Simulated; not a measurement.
Consider a crystal of LiSc₂AlN₂ in space group P4/mmm (No. 123), with Li on 1b; Sc on 2h; Al on 1a; N on 2f. A trial structure of LiSc₂AlN₂ was built thus: species swapped into a database cell of CeSi2Mo2C, with Li on the Ce sites, Sc on the Si sites, N on the Mo sites and Al on the C sites.

Theory: DFT PBE, scalar-relativistic, plane waves, PAW. Cutoff 420 eV, Γ-centred mesh, Gaussian smearing, no spin polarisation.

Formation energies are uncorrected and refer to the elements' standard structures at the same level (N₂ as a molecule).

Question: Predict the relaxed structure.

Answer:

Space group P4/mmm (No. 123). a = 3.772 Å, b = 3.772 Å, c = 6.391 Å, α = 90.00°, β = 90.00°, γ = 90.00°
```tsv
atom	site	symmetry	x	y	z
Li	1b	4/mmm	0.0000	0.0000	0.5000
Sc	2h	4mm	0.5000	0.5000	0.7903
Al	1a	4/mmm	0.0000	0.0000	0.0000
N	2f	mmm.	0.5000	0.0000	0.0000
```

Around Li lie 2 Al at 3.20 Å and 8 Sc at 3.25 Å; around Sc lie 4 N at 2.31 Å, 1 Sc at 2.68 Å, 4 Al at 2.98 Å, 4 Li at 3.25 Å and 5 Sc at 3.71–3.77 Å; Al has 4 N at 1.89 Å, 8 Sc at 2.98 Å and 2 Li at 3.20 Å; N is surrounded by 2 Al at 1.89 Å and 4 Sc at 2.31 Å. Another local minimum with the same sites may exist.

Question: Where does its energy lie, and is it a metal?

Answer: The formation energy is −0.82 eV/atom and the gap on the 8×8×6 mesh of the 6-atom cell is 0 eV (a metal).

The last run used Gaussian smearing of 0.10 eV. A structure relaxed within its symmetry needn't be a true minimum. Another cell of the same search, in I4/mmm, lies 270 meV/atom lower, so this cell isn't the stable form at this level.

Wall times with 6 atoms in the input, where recorded: PBE single point (2 runs), 6.1 s each; PBE cell relaxation (3 runs), 18 to 31 s each. They ran on one thread of Intel Xeon Platinum 8488C (Sapphire Rapids). Launch command: `dft run input.yaml --threads 1 --pin off --max-ram 2560MiB --backend cpu --events-out ev --progress --plain --runs-dir out`. Each time covers all that its run computed. The hosts were shared, and the program was a development build.
